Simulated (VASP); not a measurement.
# P: relaxed cell and band gap, by functional and dispersion

P, Cmce (no. 64), 4 atoms in the cell.

| Functional | Dispersion | k mesh | Volume (Å³/atom) | Change from the starting volume (fraction) | Gap, path and mesh (eV) |
|---|---|---|---|---|---|
| Wu-Cohen (libxc) | none | 7 × 7 × 5 | 18.09 | -0.116 | 0.00 |
| APBE (libxc) | none | 7 × 7 × 5 | 23.10 | 0.129 | 0.47 |
| PBEint (libxc) | none | 7 × 7 × 5 | 18.44 | -0.099 | 0.00 |
| RGE2 (libxc) | none | 7 × 7 × 5 | 18.63 | -0.089 | 0.00 |
| HTBS (libxc) | none | 7 × 7 × 5 | 18.29 | -0.106 | 0.00 |
| PW91 (libxc) | none | 7 × 7 × 5 | 21.07 | 0.030 | 0.14 |
| KT2 (libxc) | none | 7 × 7 × 5 | 17.14 | -0.162 | 0.00 |
| rev-vdW-DF2 | in the functional | 6 × 6 × 4 | 18.83 | -0.079 | 0.00 |
| vdW-DF-cx | in the functional | 6 × 6 × 4 | 18.08 | -0.116 | 0.00 |
| vdW-DF3-opt1 | in the functional | 6 × 6 × 4 | 18.50 | -0.096 | 0.00 |
| vdW-DF3-opt2 | in the functional | 6 × 6 × 4 | 18.57 | -0.092 | 0.00 |

Limits: rows 1, 3, 4, 5, 7, 8, 9, 10, 11: A zero gap at this level doesn't show that the crystal is a metal; row 2: without a dispersion term, layers or chains that it would hold together drift apart.

## Input of the first row

INCAR.step1:
```
SYSTEM = P
ALGO = Normal ; EDIFF = 1E-7
EDIFFG = -0.005 ; ENCUT = 600
GGA = LIBXC ; GGA_COMPAT = .False.
IBRION = 2 ; ISIF = 3
ISMEAR = 0 ; KPAR = 2
LASPH = .True. ; LCHARG = .False.
LIBXC1 = GGA_X_WC ; LIBXC2 = GGA_C_PBE
LREAL = .False. ; LWAVE = .False.
NELM = 150 ; NSW = 60
PREC = Accurate ; SIGMA = 0.02
```

INCAR.step2, as INCAR.step1 but for:
```
- NSW = 60
+ NSW = 40
```

INCAR.step3, as INCAR.step2 but for:
```
- EDIFFG = -0.005
- IBRION = 2
- ISIF = 3
- NSW = 40
+ ISIF = 2
+ NBANDS = 18
```

KPOINTS:
```
k-points
0
Gamma
  7 7 5
```

KPOINTS_OPT:
```
path GXSRAZGYX1A1TY,ZT
8
line-mode
reciprocal
 0.0000000000  0.0000000000  0.0000000000  G
 0.2727265073  0.2727265073  0.0000000000  X

 0.2727265073  0.2727265073  0.0000000000  X
 0.0000000000  0.5000000000  0.0000000000  S

 0.0000000000  0.5000000000  0.0000000000  S
 0.0000000000  0.5000000000  0.5000000000  R

 0.0000000000  0.5000000000  0.5000000000  R
 0.2727265073  0.2727265073  0.5000000000  A

 0.2727265073  0.2727265073  0.5000000000  A
 0.0000000000  0.0000000000  0.5000000000  Z

 0.0000000000  0.0000000000  0.5000000000  Z
 0.0000000000  0.0000000000  0.0000000000  G

 0.0000000000  0.0000000000  0.0000000000  G
-0.5000000000  0.5000000000  0.0000000000  Y

-0.5000000000  0.5000000000  0.0000000000  Y
-0.2727265073  0.7272734927  0.0000000000  X1

-0.2727265073  0.7272734927  0.0000000000  X1
-0.2727265073  0.7272734927  0.5000000000  A1

-0.2727265073  0.7272734927  0.5000000000  A1
-0.5000000000  0.5000000000  0.5000000000  T

-0.5000000000  0.5000000000  0.5000000000  T
-0.5000000000  0.5000000000  0.0000000000  Y

 0.0000000000  0.0000000000  0.5000000000  Z
-0.5000000000  0.5000000000  0.5000000000  T
```

POSCAR.step1:
```
P
1.0
    1.6477431241     -5.4650377251      0.0000000000
    1.6477431241      5.4650377251      0.0000000000
    0.0000000000      0.0000000000      4.5436355900
P
4
Direct
    0.9041431300      0.0958568700      0.5888151700
    0.0958568700      0.9041431300      0.4111848300
    0.5958568700      0.4041431300      0.0888151700
    0.4041431300      0.5958568700      0.9111848300
```

Commands (each step's output is kept before the next begins):
```
cat potpaw_PBE.64/P/POTCAR > POTCAR
cp INCAR.step1 INCAR
cp POSCAR.step1 POSCAR
mpirun -np 2 vasp_std > vasp.out
cp CONTCAR POSCAR
rm WAVECAR CHG
cp INCAR.step2 INCAR
mpirun -np 2 vasp_std > vasp.out
cp CONTCAR POSCAR
rm WAVECAR CHG
cp INCAR.step3 INCAR
mpirun -np 2 vasp_std > vasp.out
```

VASP 6.6.1 took 375 s on 2 cores (Intel Xeon 6975P-C (Granite Rapids)), a shared host.
